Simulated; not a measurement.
Input deck for the program, then the block of the output on the nuclei.

The cell is a measured structure from the Crystallography Open Database (COD), its atoms then relaxed with PBE in this cell.

```yaml
crystal:
  lattice:
    - [8.8245, -6.0715, 0.0]
    - [8.8245, 6.0715, 0.0]
    - [-1.4578505903, 0.0, 5.167077036]
  atoms:
    - { symbol: K, position: [0.7894477936, 0.5451293987, 0.4228644323] }
    - { symbol: K, position: [0.4548706013, 0.2105522064, 0.0771355677] }
    - { symbol: K, position: [0.2105522064, 0.4548706013, 0.5771355677] }
    - { symbol: K, position: [0.5451293987, 0.7894477936, 0.9228644323] }
    - { symbol: Th, position: [0.1283779527, 0.8716220473, 0.75] }
    - { symbol: Th, position: [0.8716220473, 0.1283779527, 0.25] }
    - { symbol: Mo, position: [0.3573240343, 0.6426759657, 0.25] }
    - { symbol: Mo, position: [0.6426759657, 0.3573240343, 0.75] }
    - { symbol: Mo, position: [0.9541028511, 0.7319014771, 0.1017025079] }
    - { symbol: Mo, position: [0.2680985229, 0.0458971489, 0.3982974921] }
    - { symbol: Mo, position: [0.0458971489, 0.2680985229, 0.8982974921] }
    - { symbol: Mo, position: [0.7319014771, 0.9541028511, 0.6017025079] }
    - { symbol: O, position: [0.9654656726, 0.8860028246, 0.3485362612] }
    - { symbol: O, position: [0.1139971754, 0.0345343274, 0.1514637388] }
    - { symbol: O, position: [0.0345343274, 0.1139971754, 0.6514637388] }
    - { symbol: O, position: [0.8860028246, 0.9654656726, 0.8485362612] }
    - { symbol: O, position: [0.365587704, 0.4857568791, 0.064555458] }
    - { symbol: O, position: [0.5142431209, 0.634412296, 0.435444542] }
    - { symbol: O, position: [0.634412296, 0.5142431209, 0.935444542] }
    - { symbol: O, position: [0.4857568791, 0.365587704, 0.564555458] }
    - { symbol: O, position: [0.8028471805, 0.7464465379, 0.8884038624] }
    - { symbol: O, position: [0.2535534621, 0.1971528195, 0.6115961376] }
    - { symbol: O, position: [0.1971528195, 0.2535534621, 0.1115961376] }
    - { symbol: O, position: [0.7464465379, 0.8028471805, 0.3884038624] }
    - { symbol: O, position: [0.9933399782, 0.5924610371, 0.2500702515] }
    - { symbol: O, position: [0.4075389629, 0.0066600218, 0.2499297485] }
    - { symbol: O, position: [0.0066600218, 0.4075389629, 0.7499297485] }
    - { symbol: O, position: [0.5924610371, 0.9933399782, 0.7500702515] }
    - { symbol: O, position: [0.2304080401, 0.6846747529, 0.460776627] }
    - { symbol: O, position: [0.3153252471, 0.7695919599, 0.039223373] }
    - { symbol: O, position: [0.7695919599, 0.3153252471, 0.539223373] }
    - { symbol: O, position: [0.6846747529, 0.2304080401, 0.960776627] }
    - { symbol: O, position: [0.9209751072, 0.2975495329, 0.1013028427] }
    - { symbol: O, position: [0.7024504671, 0.0790248928, 0.3986971573] }
    - { symbol: O, position: [0.0790248928, 0.7024504671, 0.8986971573] }
    - { symbol: O, position: [0.2975495329, 0.9209751072, 0.6013028427] }
kpoints:
  mp_grid: { grid: [2, 2, 4] }
scf:
  occupations: { method: fermi_dirac, width: 0.02 }
hamiltonian:
  xc: r2scan
  pseudopotentials: { kind: paw }
output:
  forces: true
  stress: true
  populations: true
  efg:
    quadrupole_moments_barn: { K: 0.0603, Mo: -0.022, O: -0.02558 }
    contact_densities: true
```

```sh
dft run input.yaml --threads 1 --pin off --max-ram 3072MiB --backend cpu --events-out ev --progress --plain --runs-dir out
```

Of the output, the block on the nuclei alone is shown; the set-up, the SCF iterations, energies, forces and stress are cut. One atom of each set with nearly equal values is shown.

```
--- PAW observables at the nuclei: V_zz in 10²¹ V/m², potentials from the cell's mean, atoms counted from 1 ---
  atom   1  K  V_zz =    +1.280463   η = 0.6680   by run symmetry: allowed   C_q = +1.8670 MHz
            electrostatic potential = -2068.203358 V   contact ρ = 34722.775957 e/Å³
  atom   5  Th V_zz =   -17.154616   η = 0.9248   by run symmetry: allowed
            electrostatic potential = -20409.762562 V   contact ρ = 31061911.859239 e/Å³
  atom   7  Mo V_zz =    +2.408142   η = 0.9008   by run symmetry: allowed   C_q = -1.2810 MHz
            electrostatic potential = -6345.806865 V   contact ρ = 594878.725918 e/Å³
  atom   9  Mo V_zz =    +6.155084   η = 0.8304   by run symmetry: allowed   C_q = -3.2742 MHz
            electrostatic potential = -6345.437063 V   contact ρ = 594876.870055 e/Å³
  atom  13  O  V_zz =    +3.777316   η = 0.2127   by run symmetry: allowed   C_q = -2.3364 MHz
            electrostatic potential = -622.238891 V   contact ρ = 2152.689544 e/Å³
  atom  17  O  V_zz =    -2.245949   η = 0.2734   by run symmetry: allowed   C_q = +1.3892 MHz
            electrostatic potential = -622.818136 V   contact ρ = 2155.254031 e/Å³
  atom  21  O  V_zz =    -2.526099   η = 0.4853   by run symmetry: allowed   C_q = +1.5624 MHz
            electrostatic potential = -622.612920 V   contact ρ = 2155.226791 e/Å³
  atom  25  O  V_zz =    -2.447878   η = 0.2299   by run symmetry: allowed   C_q = +1.5141 MHz
            electrostatic potential = -622.542693 V   contact ρ = 2155.537755 e/Å³
  atom  29  O  V_zz =    +3.581363   η = 0.6743   by run symmetry: allowed   C_q = -2.2152 MHz
            electrostatic potential = -622.644170 V   contact ρ = 2153.259380 e/Å³
  atom  33  O  V_zz =    +3.124039   η = 0.9532   by run symmetry: allowed   C_q = -1.9323 MHz
            electrostatic potential = -622.412044 V   contact ρ = 2153.700076 e/Å³
```

The run took 2.4 min of wall time (2.4 min of CPU time) and 2.4 GiB at its peak, on 1 thread of Intel Xeon 6975P-C (Granite Rapids) (x86_64; 16 cores open to the job, memory cap 3.0 GiB, no GPU), a shared host with a load of 0.6 a core.

The largest force is 0.5 eV/Å, so the atoms aren't at the calculated equilibrium and relaxing them would move these values. Spin–orbit coupling is left out, which shifts gradients on Th by tens of per cent.
